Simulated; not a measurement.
Input

```yaml
crystal:
  lattice:
    - [-3.0902359875, 3.0646163453, 1.6730439667]
    - [3.0646163453, -3.0902359875, 1.6730439667]
    - [3.1359093057, 3.1359093057, -1.7199663883]
  atoms:
    - { symbol: Pb, position: [0.9988872412, 0.0011127588, 0.0] }
    - { symbol: Pb, position: [0.7511127588, 0.2488872412, 0.5] }
hamiltonian:
  xc: r2scan
  pseudopotentials:
    kind: paw_fr
    paw:
      Pb: "pseudopotentials/Pb.paw"
basis:
  ecutwfc: 500
  fft_grid_basis: typed
kpoints:
  mp_grid: { grid: [11, 11, 7], shift: [0, 0, 0] }
magnetization:
  noncollinear: true
  spin_orbit: true
scf:
  occupations: { method: fermi_dirac, width: 0.1 }
```

and its output:

```
Engine: dft, x86_64-unknown-linux-gnu
Pseudopotentials: kind: paw_fr
Pseudopotential: Pb, paw_fr, valence charge 14, recommended cutoff 500 eV (meta_gga) 
Functional definition: r2SCAN
  parameter k0 = 0.174
  parameter k1 = 0.065
  parameter a1 = 4.9479
  exchange = r2scan_x(k0 = k0, k1 = k1, a1 = a1)
  correlation = r2scan_c
non-collinear run that drives no moment, with spin-orbit: no starting moment large enough to seed its density (crystal.atoms[].spin), no starting occupations that ask for one, no magnetisation constraint and no magnetic field, so the semilocal B_xc is pinned to zero
Crystal: 2 atoms, lattice volume = 64.312 Å³
Basis set: ecut = 500 eV, 1615 PW (Γ), exchange–correlation on 144×144×144 points (64 copies of the dense FFT grid, shifted against one another)
Bands: 36, of which v1, the nominal top of the filled ones, is band 28 counted from 1 (27 counted from 0)
Symmetry: 4 space group operations + 4 with time reversal
Magnetic group: BNS 15.86 (UNI 93), of the structure as read, at distance tolerance 4.0e-5 Å
k-points: 234 of 847
Projection manifold: j_resolved (fully-relativistic pseudo-atomic orbitals)
Non-local potential: Pb, projectors of the file, l = 0: 2, l = 1: 4, l = 2: 4, l = 3: 4
PAW form: soft (Blöchl's): semilocal exchange-correlation on the pseudo side does not see the compensation charge
PAW frozen core: Pb, regenerated for the run's functional (the file was generated under x = pbe(κ = 0.804, μ = 0.2195149727645171), c = pbe(β = 0.06672455060314922))
PAW one-centre angular grid: Pb, 590 points (default); XC on 303 of its mesh's 2897 points in the sphere
Initial density: superposition of atomic densities (chi_scale 0.1, normalization cell)
Initial wavefunctions: pseudopotential atomic-orbital guess
Functional: x = r2scan, c = r2scan; τ floored in thin density (d = 2e-4 eV/Å³)
iter 1 solved again at ethr=1.22e-4 eV; its pass at ethr=3.10e-3 eV (dr2=3.40e-2 eV) is discarded
SCF iter   1: F=—  HF=-23774.876284 eV  |F-HF|=—  |Δ(HF+E_count)|=         —  Δρ=9.52e-3  dr2=3.38e-2  dr2_τ=6.79e-4  dr2_m=0.00e0 (ungated)  ethr=1.22e-4  |M|=0.00e0 ∫|m|=0.00e0 μB  |m|>n=0.0e0 m-floor=0.0e0 τ_xc=0.0e0  β_m=0.30  ⟨swp⟩=1.2  Hψ=30224  notcnv=0
spin=Noncollinear: Kerker preconditioning applied to the charge; magnetization (m_x, m_y, m_z) channels mix plain (no charge-response kernel on spin).
SCF iter   2: F=—  HF=-23774.900605 eV  |F-HF|=—  |Δ(HF+E_count)|=   2.43e-2  Δρ=7.88e-3  dr2=2.37e-2  dr2_τ=1.50e-4  dr2_m=0.00e0 (ungated)  ethr=1.21e-4  |M|=0.00e0 ∫|m|=0.00e0 μB  |m|>n=0.0e0 m-floor=0.0e0 τ_xc=0.0e0  β_m=0.60  ⟨swp⟩=1.4  Hψ=4425  notcnv=0
SCF iter   3: F=—  HF=-23774.925510 eV  |F-HF|=—  |Δ(HF+E_count)|=   2.49e-2  Δρ=1.41e-3  dr2=1.35e-3  dr2_τ=1.39e-5  dr2_m=0.00e0 (ungated)  ethr=8.47e-5  |M|=0.00e0 ∫|m|=0.00e0 μB  |m|>n=0.0e0 m-floor=0.0e0 τ_xc=0.0e0  β_m=0.80  ⟨swp⟩=3.0  Hψ=8426  notcnv=0
SCF iter   4: F=—  HF=-23774.926629 eV  |F-HF|=—  |Δ(HF+E_count)|=   1.12e-3  Δρ=5.32e-4  dr2=2.35e-4  dr2_τ=4.65e-7  dr2_m=0.00e0 (ungated)  ethr=4.83e-6  |M|=0.00e0 ∫|m|=0.00e0 μB  |m|>n=0.0e0 m-floor=0.0e0 τ_xc=0.0e0  β_m=0.90  ⟨swp⟩=2.4  Hψ=6142  notcnv=0
SCF iter   5: F=—  HF=-23774.926825 eV  |F-HF|=—  |Δ(HF+E_count)|=   1.96e-4  Δρ=9.42e-5  dr2=1.02e-5  dr2_τ=7.28e-8  dr2_m=0.00e0 (ungated)  ethr=8.39e-7  |M|=0.00e0 ∫|m|=0.00e0 μB  |m|>n=0.0e0 m-floor=0.0e0 τ_xc=0.0e0  β_m=0.95  ⟨swp⟩=2.7  Hψ=7081  notcnv=0
SCF iter   6: F=—  HF=-23774.926859 eV  |F-HF|=—  |Δ(HF+E_count)|=   3.40e-5  Δρ=4.04e-5  dr2=1.85e-6  dr2_τ=4.65e-9  dr2_m=0.00e0 (ungated)  ethr=3.64e-8  |M|=0.00e0 ∫|m|=0.00e0 μB  |m|>n=0.0e0 m-floor=0.0e0 τ_xc=0.0e0  β_m=0.97  ⟨swp⟩=2.2  Hψ=4999  notcnv=0
SCF iter   7: F=-23774.926859 eV  HF=-23774.926859 eV  |F-HF|=6.67e-8  |Δ(HF+E_count)|=   4.19e-7  Δρ=9.91e-6  dr2=5.54e-8  dr2_τ=3.91e-10  dr2_m=0.00e0 (ungated)  ethr=3.57e-10  |M|=0.00e0 ∫|m|=0.00e0 μB  |m|>n=0.0e0 m-floor=0.0e0 τ_xc=0.0e0  ⟨swp⟩=1.4  Hψ=12974  notcnv=0
SCF 1 converged in 7 iterations: F = -23774.926859 eV  dr2 = 5.54e-8
SCF converged after 7 iterations
Magnetization: |M| = 0.0000 μB,  M = (+0.0000, +0.0000, +0.0000) μB
Absolute magnetization: 0.0000 μB (∫|m|)
  site 0: m = (+0.0000, +0.0000, +0.0000) μB, |m| = 0.0000 μB  (R = 1.32 Å)
  site 1: m = (+0.0000, +0.0000, +0.0000) μB, |m| = 0.0000 μB  (R = 1.32 Å)
Free energy (F): -23774.926859 eV
Harris-Foulkes:  -23774.926859 eV  (|F-HF|=6.67e-8)
Internal energy: -23774.885734 eV  (E = F + TS)
E sigma→0 (E₀):  -23774.906297 eV
Entropy (-TS):   -0.041125 eV (-20.563 meV/atom)
Fermi energy:    9.757259 eV
--- Per-component energies (eV) ---
  E_band       = -113.342987
  E_kinetic    = 580.063936
  E_local      = -2168.700311  (includes V_loc(G=0)·N_el)
  E_nonlocal   = 702.653340
  E_hartree    = 867.078830
  E_xc         = -415.127509
  E_vxc        = -289.581485  (∫ρ·V_xc dr)
  E_paw        = -20805.934311  (= ΣΔE_a)
  E_vpaw       = -693.488331  (= ΣTr[D̂ρ^β])
  E_aug_tail   = 0.000038  (compensation charges beyond the density's cutoff)
  E_vtau       = 21.552719  (kinetic-family band-sum trace: ∫τ·v_τ [+ j·A + Jᵃ·Aᵃ] dr)
  E_ewald      = -2536.793163
  E_core_change = 1.873417  (= ΣΔE_core)
  E_smearing   = -0.041125  (= −TS)
  E_closure    = 0.000000  (closes the sum)
  Σ components = -23774.926859   (vs F -23774.926859, Δ=0.00e0)
```

Launched by

```sh
dft run input.yaml --threads 1 --pin off --max-ram 3584MiB --backend cpu --events-out ev --progress --plain --runs-dir out
```

On 1 thread of Intel(R) Xeon(R) Platinum 8259CL CPU @ 2.50GHz (Skylake/Cascade Lake) (shared host) this took about 160 s of wall time and 170 s of CPU time.
